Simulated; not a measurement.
An input and the part of its output that reports the observables at the nuclei.

The cell is a COD entry, relaxed with PBE at fixed cell and then changed (volume scaled by 1.06, ions relaxed).

```yaml
crystal:
  lattice:
    - [2.956877185, 0.0, 0.0]
    - [-1.4784385925, 2.5607307581, 0.0]
    - [0.0, 0.0, 4.9757105734]
  atoms:
    - { symbol: Au, position: [0.3333333333, 0.6666666667, 0.75] }
    - { symbol: Au, position: [0.6666666667, 0.3333333333, 0.25] }
kpoints:
  mp_grid: { grid: [18, 18, 10] }
scf:
  occupations: { method: fermi_dirac, width: 0.05 }
hamiltonian:
  xc: pbe
  pseudopotentials: { kind: paw }
output:
  forces: true
  stress: true
  populations: true
  efg: { quadrupole_moments_barn: { Au: 0.547 }, contact_densities: true }
relax:
  f_tol: 0.02
  max_steps: 60
```

```sh
dft run input.yaml --threads 1 --pin off --max-ram 3072MiB --backend cpu --events-out ev --progress --plain --runs-dir out
```

The run relaxes the ions first, and the block belongs to the relaxed positions.

Of the output, the block on the nuclei alone is shown; the set-up, the SCF iterations, energies, forces and stress are cut.

```
--- PAW observables at the nuclei: V_zz in 10²¹ V/m², potentials from the cell's mean, atoms counted from 1 ---
  atom   1  Au V_zz =    +0.689998   η = 0.0000   by run symmetry: allowed   C_q = +9.1262 MHz
            electrostatic potential = -16460.371077 V   contact ρ = 13078468.632025 e/Å³
  atom   2  Au V_zz =    +0.689998   η = 0.0000   by run symmetry: allowed   C_q = +9.1262 MHz
            electrostatic potential = -16460.371077 V   contact ρ = 13078468.632025 e/Å³
```

The relaxation (1 step) took 12 s of wall time (12 s of CPU time) and 0.47 GiB at its peak, on 1 thread of Arm Neoverse V1 (aarch64; 8 cores open to the job, memory cap 3.0 GiB, no GPU), a shared host with a load of 0.5 a core.

The run finds no gap above 0.1 eV (a metal, or nearly one), so the gradients can move by 10 % or more with the k-mesh. Spin–orbit coupling is left out, which by the program's warning shifts gradients at and beside heavy atoms such as Au by some per cent, and by up to a factor of two. At this changed cell the PBE pressure is -5 GPa.
